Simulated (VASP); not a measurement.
# GeSe (Fm-3m) in VASP: a series of runs

The runs below take GeSe through band structure, with TB-mBJ, LDA.

All numbers are computed with VASP 6.6.1; they aren't measurements. Logs are shortened: lines on timing, memory, paths and dates and some standing lists are left out, and cuts for length are marked.

### 1 The crystal as given

The structure is cubic, space group Fm-3m (No. 225). Conventional cell: a = 5.563 Å, b = 5.563 Å, c = 5.563 Å, α = 90.00°, β = 90.00°, γ = 90.00°. Around Ge (site symmetry m-3m) lie 6 Se at 2.78 Å. Around Se (site symmetry m-3m) lie 6 Ge at 2.78 Å.

The cell was built by a generator and needn't be a form met in nature.

### 2 Band structure, TB-mBJ

POSCAR

```
GeSe                                    
1.0
    0.0000000000      2.7813878868      2.7813878868
    2.7813878868      0.0000000000      2.7813878868
    2.7813878868      2.7813878868      0.0000000000
  Ge              Se            
     1     1
Direct
     1.0000000000000000    0.0000000000000000    1.0000000000000000
     0.5000000000000000    0.5000000000000000    0.5000000000000000
```

INCAR.step1

```
ALGO = Normal
EDIFF = 1E-5
ENCUT = 520
GGA = PE
ISIF = 2
ISMEAR = 0
LASPH = T
LCHARG = F
LREAL = F
LWAVE = T
NBANDS = 17
NELM = 80
PREC = Accurate
SIGMA = 0.03
```

INCAR.step2

```
ALGO = Normal
EDIFF = 1E-6
ENCUT = 520
ISIF = 2
ISMEAR = 0
ISTART = 1
LASPH = T
LCHARG = F
LREAL = F
LWAVE = F
METAGGA = MBJ
NBANDS = 17
NELM = 80
PREC = Accurate
SIGMA = 0.03
```

KPOINTS

```
k-points
0
Gamma
  10 10 10
```

KPOINTS_OPT

```
explicit points
109
Reciprocal
 0.0000000000  0.0000000000  0.0000000000 1
 0.0555555556  0.0000000000  0.0555555556 1
 0.1111111111  0.0000000000  0.1111111111 1
 0.1666666667  0.0000000000  0.1666666667 1
 0.2222222222  0.0000000000  0.2222222222 1
 0.2777777778  0.0000000000  0.2777777778 1
 0.3333333333  0.0000000000  0.3333333333 1
 0.3888888889  0.0000000000  0.3888888889 1
 0.4444444444  0.0000000000  0.4444444444 1
 0.5000000000  0.0000000000  0.5000000000 1
 0.5000000000  0.0000000000  0.5000000000 1
 0.5000000000  0.0277777778  0.5277777778 1
 0.5000000000  0.0555555556  0.5555555556 1
 0.5000000000  0.0833333333  0.5833333333 1
 0.5000000000  0.1111111111  0.6111111111 1
 0.5000000000  0.1388888889  0.6388888889 1
 0.5000000000  0.1666666667  0.6666666667 1
 0.5000000000  0.1944444444  0.6944444444 1
 0.5000000000  0.2222222222  0.7222222222 1
 0.5000000000  0.2500000000  0.7500000000 1
 0.5000000000  0.2500000000  0.7500000000 1
 0.4861111111  0.2638888889  0.7500000000 1
 0.4722222222  0.2777777778  0.7500000000 1
 0.4583333333  0.2916666667  0.7500000000 1
 0.4444444444  0.3055555556  0.7500000000 1
 0.4305555556  0.3194444444  0.7500000000 1
 0.4166666667  0.3333333333  0.7500000000 1
 0.4027777778  0.3472222222  0.7500000000 1
 0.3888888889  0.3611111111  0.7500000000 1
 0.3750000000  0.3750000000  0.7500000000 1
 0.3750000000  0.3750000000  0.7500000000 1
 0.3333333333  0.3333333333  0.6666666667 1
 0.2916666667  0.2916666667  0.5833333333 1
 0.2500000000  0.2500000000  0.5000000000 1
 0.2083333333  0.2083333333  0.4166666667 1
 0.1666666667  0.1666666667  0.3333333333 1
 0.1250000000  0.1250000000  0.2500000000 1
 0.0833333333  0.0833333333  0.1666666667 1
 0.0416666667  0.0416666667  0.0833333333 1
 0.0000000000  0.0000000000  0.0000000000 1
 0.0000000000  0.0000000000  0.0000000000 1
 0.0555555556  0.0555555556  0.0555555556 1
 0.1111111111  0.1111111111  0.1111111111 1
 0.1666666667  0.1666666667  0.1666666667 1
 0.2222222222  0.2222222222  0.2222222222 1
 0.2777777778  0.2777777778  0.2777777778 1
 0.3333333333  0.3333333333  0.3333333333 1
 0.3888888889  0.3888888889  0.3888888889 1
 0.4444444444  0.4444444444  0.4444444444 1
 0.5000000000  0.5000000000  0.5000000000 1
 0.5000000000  0.5000000000  0.5000000000 1
 0.5138888889  0.4722222222  0.5138888889 1
 0.5277777778  0.4444444444  0.5277777778 1
 0.5416666667  0.4166666667  0.5416666667 1
 0.5555555556  0.3888888889  0.5555555556 1
 0.5694444444  0.3611111111  0.5694444444 1
 0.5833333333  0.3333333333  0.5833333333 1
 0.5972222222  0.3055555556  0.5972222222 1
 0.6111111111  0.2777777778  0.6111111111 1
 0.6250000000  0.2500000000  0.6250000000 1
 0.6250000000  0.2500000000  0.6250000000 1
 0.6111111111  0.2500000000  0.6388888889 1
 0.5972222222  0.2500000000  0.6527777778 1
 0.5833333333  0.2500000000  0.6666666667 1
 0.5694444444  0.2500000000  0.6805555556 1
 0.5555555556  0.2500000000  0.6944444444 1
 0.5416666667  0.2500000000  0.7083333333 1
 0.5277777778  0.2500000000  0.7222222222 1
 0.5138888889  0.2500000000  0.7361111111 1
 0.5000000000  0.2500000000  0.7500000000 1
 0.5000000000  0.2500000000  0.7500000000 1
 0.5000000000  0.2777777778  0.7222222222 1
 0.5000000000  0.3055555556  0.6944444444 1
 0.5000000000  0.3333333333  0.6666666667 1
 0.5000000000  0.3611111111  0.6388888889 1
 0.5000000000  0.3888888889  0.6111111111 1
 0.5000000000  0.4166666667  0.5833333333 1
 0.5000000000  0.4444444444  0.5555555556 1
 0.5000000000  0.4722222222  0.5277777778 1
 0.5000000000  0.5000000000  0.5000000000 1
 0.5000000000  0.5000000000  0.5000000000 1
 0.4861111111  0.4861111111  0.5277777778 1
 0.4722222222  0.4722222222  0.5555555556 1
 0.4583333333  0.4583333333  0.5833333333 1
 0.4444444444  0.4444444444  0.6111111111 1
 0.4305555556  0.4305555556  0.6388888889 1
 0.4166666667  0.4166666667  0.6666666667 1
 0.4027777778  0.4027777778  0.6944444444 1
 0.3888888889  0.3888888889  0.7222222222 1
 0.3750000000  0.3750000000  0.7500000000 1
 0.6250000000  0.2500000000  0.6250000000 1
 0.6111111111  0.2222222222  0.6111111111 1
 0.5972222222  0.1944444444  0.5972222222 1
 0.5833333333  0.1666666667  0.5833333333 1
 0.5694444444  0.1388888889  0.5694444444 1
 0.5555555556  0.1111111111  0.5555555556 1
 0.5416666667  0.0833333333  0.5416666667 1
 0.5277777778  0.0555555556  0.5277777778 1
 0.5138888889  0.0277777778  0.5138888889 1
 0.5000000000  0.0000000000  0.5000000000 1
 0.0000000000  0.0000000000  0.0000000000 1
 0.3750000000  0.3750000000  0.7500000000 1
 0.5000000000  0.5000000000  0.5000000000 1
 0.6250000000  0.2500000000  0.6250000000 1
 0.5000000000  0.2500000000  0.7500000000 1
 0.5000000000  0.0000000000  0.5000000000 1
 0.4000000000  0.0000000000  0.4000000000 1
 0.4250000000  0.0000000000  0.4250000000 1
 0.4500000000  0.0000000000  0.4500000000 1
```

Potentials or basis: VASP PAW PBE potentials, release 64 (Ge_d, Se).

Launch:

```
cat potpaw_PBE.64/Ge_d/POTCAR potpaw_PBE.64/Se/POTCAR > POTCAR
cp INCAR.step1 INCAR
mpirun -np 1 vasp_std > vasp.out
cp INCAR.step2 INCAR
mpirun -np 1 vasp_std > vasp.out
```

OUTCAR:

```text
EDIFF = 1E-6
   ENCUT = 520
   ISIF = 2
   ISMEAR = 0
   ISTART = 1
   LASPH = T
   LREAL = F
   METAGGA = MBJ
   NELM = 80
   PREC = Accurate

 ion  position               nearest neighbor table
   1  0.000  0.000  0.000-   2 2.78   2 2.78   2 2.78   2 2.78   2 2.78   2 2.78
   2  0.500  0.500  0.500-   1 2.78   1 2.78   1 2.78   1 2.78   1 2.78   1 2.78

  LATTYP: Found a face centered cubic cell.
 ALAT       =     5.5627757736

  Lattice vectors:

 A1 = (   0.0000000000,   2.7813878868,   2.7813878868)
 A2 = (   2.7813878868,   0.0000000000,   2.7813878868)
 A3 = (   2.7813878868,   2.7813878868,   0.0000000000)

Analysis of symmetry for initial positions (statically):
=====================================================================
 Subroutine PRICEL returns:
 Original cell was already a primitive cell.

 Routine SETGRP: Setting up the symmetry group for a
 face centered cubic supercell.

 Subroutine GETGRP returns: Found 48 space group operations
 (whereof 48 operations were pure point group operations)
 out of a pool of 48 trial point group operations.

The static configuration has the point symmetry O_h .

Analysis of symmetry for dynamics (positions and initial velocities):
=====================================================================
 Subroutine PRICEL returns:
 Original cell was already a primitive cell.

 Routine SETGRP: Setting up the symmetry group for a
 face centered cubic supercell.

 Subroutine GETGRP returns: Found 48 space group operations
 (whereof 48 operations were pure point group operations)
 out of a pool of 48 trial point group operations.

The dynamic configuration has the point symmetry O_h .

 Subroutine INISYM returns: Found 48 space group operations
 (whereof 48 operations are pure point group operations),
 and found     1 'primitive' translations

----------------------------------------------------------------------------------------

                                     Primitive cell

  volume of cell :      43.0343

  direct lattice vectors                    reciprocal lattice vectors
     0.000000000  2.781387887  2.781387887    -0.179766369  0.179766369  0.179766369
     2.781387887  0.000000000  2.781387887     0.179766369 -0.179766369  0.179766369
     2.781387887  2.781387887  0.000000000     0.179766369  0.179766369 -0.179766369

  length of vectors
     3.933476472  3.933476472  3.933476472     0.311364484  0.311364484  0.311364484

  position of ions in fractional coordinates (direct lattice)
     0.000000000  0.000000000  0.000000000
     0.500000000  0.500000000  0.500000000

  ion indices of the primitive-cell ions
   primitive index   ion index
                 1           1
                 2           2

----------------------------------------------------------------------------------------

 KPOINTS: k-points

Automatic generation of k-mesh.
 Grid dimensions read from file:
 generate k-points for:   10   10   10

 Generating k-lattice:

  Cartesian coordinates                     Fractional coordinates (reciprocal lattice)
    -0.017976637  0.017976637  0.017976637     0.100000000  0.000000000  0.000000000
     0.017976637 -0.017976637  0.017976637     0.000000000  0.100000000  0.000000000
     0.017976637  0.017976637 -0.017976637     0.000000000  0.000000000  0.100000000

  Length of vectors
     0.031136448  0.031136448  0.031136448

  Shift w.r.t. Gamma in fractional coordinates (k-lattice)
     0.000000000  0.000000000  0.000000000

 Subroutine IBZKPT returns following result:
 ===========================================

 Found     47 irreducible k-points:

 Following reciprocal coordinates:
            Coordinates               Weight
  0.000000  0.000000  0.000000      1.000000
  0.100000  0.000000  0.000000      8.000000
  0.200000  0.000000  0.000000      8.000000
  0.300000  0.000000  0.000000      8.000000
  0.400000  0.000000  0.000000      8.000000
  0.500000  0.000000  0.000000      4.000000
[... 16 lines left out ...]
  0.300000  0.300000  0.000000      6.000000
[... 25 lines left out ...]
   NFREE  =      0    steps in history (QN), initial steepest desc. (CG)
   ISIF   =      2    stress and relaxation
   ISYM   =      2    0-nonsym 1-usesym 2-fastsym
   POTIM  = 0.5000    time-step for ionic-motion
   TEBEG  =    0.0;   TEEND  =   0.0 temperature during run
   PSTRESS=    0.0 pullay stress
   NELECT =      20.0000    total number of electrons
   NUPDOWN=      -1.0000    fix difference up-down
   EMIN   =  10.00;   EMAX   =-10.00  energy-range for DOS
   EFERMI =   0.00;   METHOD = LEGACY
   ISMEAR =     0;   SIGMA  =   0.03  broadening in eV -4-tet -1-fermi 0-gaus
   EFERMI_NEDOS =   21; number of points for ismear=-14 and -15
   IALGO  =     38    algorithm
   IMIX   =      4    mixing-type and parameters
     AMIX     =   0.40;   BMIX     =  1.00
     AMIX_MAG =   1.60;   BMIX_MAG =  1.00
  volume/ion in A,a.u.               =      21.52       145.20
  Fermi-wavevector in a.u.,A,eV,Ry     =   1.268080  2.396323 21.878529  1.608027
  Thomas-Fermi vector in A             =   2.401194
   LORBIT       =      0    0 simple, 1 ext, 2 COOP (PROOUT), +10 PAW based schemes
   METAGGA = MBJ    functional components
   LHFCALC =     F    Hartree Fock is set to
   AEXX    =    0.0000 exact exchange contribution
   IVDW    =     0    specifies the selected vdW correction
   LEPSILON=     F    determine dielectric tensor
   LRPA    =     F    only Hartree local field effects (RPA)
 non-spin polarized calculation
 Gauss-broadening in eV      SIGMA  =   0.03
  energy-cutoff  :      520.00
  volume of cell :       43.03
 maximum number of plane-waves:      1185
 NGX is ok and might be reduce to    30
   NGX = 15   NGY = 15   NGZ = 15

 number of electron      20.0000003 magnetization

 Free energy of the ion-electron system (eV)
  ---------------------------------------------------
  ext. energy  EPLUGINS =         0.00000000
  ---------------------------------------------------
  free energy    TOTEN  =       234.35632239 eV

  energy without entropy =      234.35641270  energy(sigma->0) =      234.35636754

 E-fermi :   6.1010     XC(G=0): -10.3372

 val. band max:        6.0818806784   @ k =   0.5000   0.0000   0.0000
 cond. band min:       6.1200664039   @ k =   0.5000   0.0000   0.0000
 fundamental gap:      0.0381857255
 Fermi energy:         6.1009735411

 k-point     1 :       0.0000    0.0000    0.0000
  band No.  band energies     occupation
      1     -20.0833      2.00000
      2     -20.0833      2.00000
      3     -20.0512      2.00000
      4     -20.0512      2.00000
      5     -20.0510      2.00000
      6      -9.5039      2.00000
[... 9 lines left out ...]
     16      11.7176      0.00000
     17      13.8513      0.00000
[... 441 lines left out ...]
 k-point    24 :       0.4000    0.3000    0.0000
  band No.  band energies     occupation
      1     -20.0911      2.00000
      2     -20.0812      2.00000
      3     -20.0527      2.00000
      4     -20.0459      2.00000
      5     -20.0456      2.00000
      6      -8.1016      2.00000
[... 9 lines left out ...]
     16      17.7466      0.00000
     17      18.0763      0.00000

 [... further k-points ...]
[... 5 lines left out ...]
  --------------------------------------------------------------------------------------
  -------------------------------------------------------------------------------------
  Total      -95.5486539    -95.5486539    -95.5486539      0.0000000      0.0000000      0.0000000
  in kB    -3557.2999246  -3557.2999246  -3557.2999246      0.0000000      0.0000000      0.0000000
  external PRESSURE =   -3557.2999246 kB  Pullay stress =       0.0000000 kB

 VOLUME and BASIS-vectors are now :
 -----------------------------------------------------------------------------
  energy-cutoff  :      520.00
  volume of cell :       43.03
      direct lattice vectors                 reciprocal lattice vectors
     0.000000000  2.781387887  2.781387887    -0.179766369  0.179766369  0.179766369
     2.781387887  0.000000000  2.781387887     0.179766369 -0.179766369  0.179766369
     2.781387887  2.781387887  0.000000000     0.179766369  0.179766369 -0.179766369

 POSITION                                       TOTAL-FORCE (eV/Angst)
 -----------------------------------------------------------------------------------
      0.00000      0.00000      0.00000         0.000000      0.000000     -0.000000
      2.78139      2.78139      2.78139         0.000000      0.000000      0.000000
 -----------------------------------------------------------------------------------
    total drift:                               -0.000000      0.000000      0.000000

  FREE ENERGIE OF THE ION-ELECTRON SYSTEM (eV)
  ---------------------------------------------------
  free  energy   TOTEN  =       234.3563223881 eV

  energy  without entropy=      234.3564126967  energy(sigma->0) =      234.35636754
```

Run time: 76 s. Hardware: 1 thread of Intel Xeon 6975P-C (Granite Rapids), shared host; peak memory 0.21 GiB.

What came out:

| Property | Result |
| --- | --- |
| Band gap on the k mesh | 0.04 eV, direct |
| Band gap along the path | 0.04 eV, direct |

Levels at the corners of the path, in eV from the valence-band top:
| point | band 7 | band 8 | band 9 | band 10 | band 11 | band 12 | band 13 | band 14 |
| --- | --- | --- | --- | --- | --- | --- | --- | --- |
| Γ | -5.39 | -3.00 | -3.00 | -3.00 | 4.10 | 4.10 | 4.11 | 5.63 |
| X | -7.49 | -7.01 | -4.83 | -4.83 | 2.60 | 5.71 | 5.71 | 7.12 |
| X | -7.49 | -7.01 | -4.83 | -4.83 | 2.60 | 5.71 | 5.71 | 7.12 |
| W | -8.67 | -6.12 | -6.12 | -1.46 | 0.99 | 5.40 | 5.40 | 7.29 |
| W | -8.67 | -6.12 | -6.12 | -1.46 | 0.99 | 5.40 | 5.40 | 7.29 |
| K | -8.76 | -6.54 | -4.29 | -3.47 | 3.32 | 3.52 | 5.17 | 6.27 |
| K | -8.76 | -6.54 | -4.29 | -3.47 | 3.32 | 3.52 | 5.17 | 6.27 |
| Γ | -5.39 | -3.00 | -3.00 | -3.00 | 4.10 | 4.10 | 4.11 | 5.63 |
| Γ | -5.39 | -3.00 | -3.00 | -3.00 | 4.10 | 4.10 | 4.11 | 5.63 |
| L | -9.95 | -2.78 | -2.78 | 0.00 | 0.04 | 0.38 | 0.38 | 9.66 |
| L | -9.95 | -2.78 | -2.78 | 0.00 | 0.04 | 0.38 | 0.38 | 9.66 |
| U | -8.76 | -6.54 | -4.29 | -3.47 | 3.32 | 3.52 | 5.17 | 6.27 |
| U | -8.76 | -6.54 | -4.29 | -3.47 | 3.32 | 3.52 | 5.17 | 6.27 |
| W | -8.67 | -6.12 | -6.12 | -1.46 | 0.99 | 5.40 | 5.40 | 7.29 |
| W | -8.67 | -6.12 | -6.12 | -1.46 | 0.99 | 5.40 | 5.40 | 7.29 |
| L | -9.95 | -2.78 | -2.78 | 0.00 | 0.04 | 0.38 | 0.38 | 9.66 |
| L | -9.95 | -2.78 | -2.78 | 0.00 | 0.04 | 0.38 | 0.38 | 9.66 |
| K | -8.76 | -6.54 | -4.29 | -3.47 | 3.32 | 3.52 | 5.17 | 6.27 |
| U | -8.76 | -6.54 | -4.29 | -3.47 | 3.32 | 3.52 | 5.17 | 6.27 |
| X | -7.49 | -7.01 | -4.83 | -4.83 | 2.60 | 5.71 | 5.71 | 7.12 |

Caveat: the PAW data sets were made with another functional, which shifts forces and pressure a little.

### 3 Band structure, TB-mBJ, spin-orbit coupling, no magnetisation

POSCAR is that of step 2.

INCAR.step1

```
ALGO = Normal
EDIFF = 1E-5
ENCUT = 520
GGA = PE
GGA_COMPAT = F
ISIF = 2
ISMEAR = 0
LASPH = T
LCHARG = F
LORBIT = 11
LREAL = F
LSORBIT = T
LWAVE = T
MAGMOM = 0 0 0 0 0 0
NBANDS = 34
NELM = 80
PREC = Accurate
SIGMA = 0.03
```

INCAR.step2

```
ALGO = Normal
EDIFF = 1E-6
ENCUT = 520
GGA_COMPAT = F
ISIF = 2
ISMEAR = 0
ISTART = 1
LASPH = T
LCHARG = F
LORBIT = 11
LREAL = F
LSORBIT = T
LWAVE = F
MAGMOM = 0 0 0 0 0 0
METAGGA = MBJ
NBANDS = 34
NELM = 80
PREC = Accurate
SIGMA = 0.03
```

KPOINTS

```
k-points
0
Gamma
  6 6 6
```

KPOINTS_OPT is that of step 2.

Potentials or basis: VASP PAW PBE potentials, release 64 (Ge_d, Se).

Launch:

```
cat potpaw_PBE.64/Ge_d/POTCAR potpaw_PBE.64/Se/POTCAR > POTCAR
cp INCAR.step1 INCAR
mpirun -np 1 vasp_ncl > vasp.out
cp INCAR.step2 INCAR
mpirun -np 1 vasp_ncl > vasp.out
```

Run time: 3.9 min. Hardware: 1 thread of Intel Xeon 6975P-C (Granite Rapids), shared host; peak memory 0.33 GiB.

It converged, with:

```yaml
Valence_electrons_inside_the_program's_atomic_spheres: Ge 11.89; Se 4.09
```

Caveat: the PAW data sets were made with another functional, which shifts forces and pressure a little.

### 4 Band structure, LDA

INCAR

```
ALGO = Fast
EDIFF = 1E-6
ENCUT = 520
GGA = CA
ISIF = 2
ISMEAR = 0
LASPH = T
LCHARG = F
LREAL = F
LWAVE = F
NBANDS = 17
NELM = 80
PREC = Accurate
SIGMA = 0.03
```

KPOINTS

```
k-points
0
Gamma
  10 10 10
```

POSCAR is that of step 3.

KPOINTS_OPT is that of step 3.

Potentials or basis: VASP PAW LDA potentials, release 64 (Ge_d, Se).

Launch:

```
cat potpaw_LDA.64/Ge_d/POTCAR potpaw_LDA.64/Se/POTCAR > POTCAR
mpirun -np 1 vasp_std > vasp.out
```

Wall time 34 s (1 thread of Intel Xeon 6975P-C (Granite Rapids), shared host); peak memory 0.18 GiB.

The run converged. Its results:

- Free energy: -9.8176 eV
- Pressure: -1.6 GPa
- Band gap on the k mesh: 0.27 eV, direct
- Band gap along the path: 0.19 eV, indirect (least direct gap 0.27 eV)

Levels at the corners of the path, in eV from the valence-band top:
```
point  band 8  band 9  band 10  band 11  band 12  band 13
    Γ   -2.32   -2.32    -2.32     4.16     4.16     4.16
    X   -6.57   -4.26    -4.26     2.70     5.78     5.78
    X   -6.57   -4.26    -4.26     2.70     5.78     5.78
    W   -5.64   -5.64    -0.87     1.13     5.60     5.60
    W   -5.64   -5.64    -0.87     1.13     5.60     5.60
    K   -6.08   -3.70    -3.09     3.61     3.70     5.25
    K   -6.08   -3.70    -3.09     3.61     3.70     5.25
    Γ   -2.32   -2.32    -2.32     4.16     4.16     4.16
    Γ   -2.32   -2.32    -2.32     4.16     4.16     4.16
    L   -2.07   -2.07     0.00     0.27     0.61     0.61
    L   -2.07   -2.07     0.00     0.27     0.61     0.61
    U   -6.08   -3.70    -3.09     3.61     3.70     5.25
    U   -6.08   -3.70    -3.09     3.61     3.70     5.25
    W   -5.64   -5.64    -0.87     1.13     5.60     5.60
    W   -5.64   -5.64    -0.87     1.13     5.60     5.60
    L   -2.07   -2.07     0.00     0.27     0.61     0.61
    L   -2.07   -2.07     0.00     0.27     0.61     0.61
    K   -6.08   -3.70    -3.09     3.61     3.70     5.25
    U   -6.08   -3.70    -3.09     3.61     3.70     5.25
    X   -6.57   -4.26    -4.26     2.70     5.78     5.78
```

### 5 Summary

| level | potentials or basis | spin | k mesh | gap on the mesh (eV) |
| --- | --- | --- | --- | --- |
| TB-mBJ | VASP PAW PBE potentials, release 64 (Ge_d, Se) | off | 10 × 10 × 10 | 0.04 |
| TB-mBJ | VASP PAW PBE potentials, release 64 (Ge_d, Se) | SOC, no magnetisation | 6 × 6 × 6 | - |
| LDA | VASP PAW LDA potentials, release 64 (Ge_d, Se) | off | 10 × 10 × 10 | 0.27 |

Alike in all rows: task band structure; cell as given; cutoff (eV) 520; smearing gaussian 0.03 eV.

Caveats: the PAW data sets were made with another functional, which shifts forces and pressure a little (some runs).

Absolute energies hang on the potentials; compare differences alone.
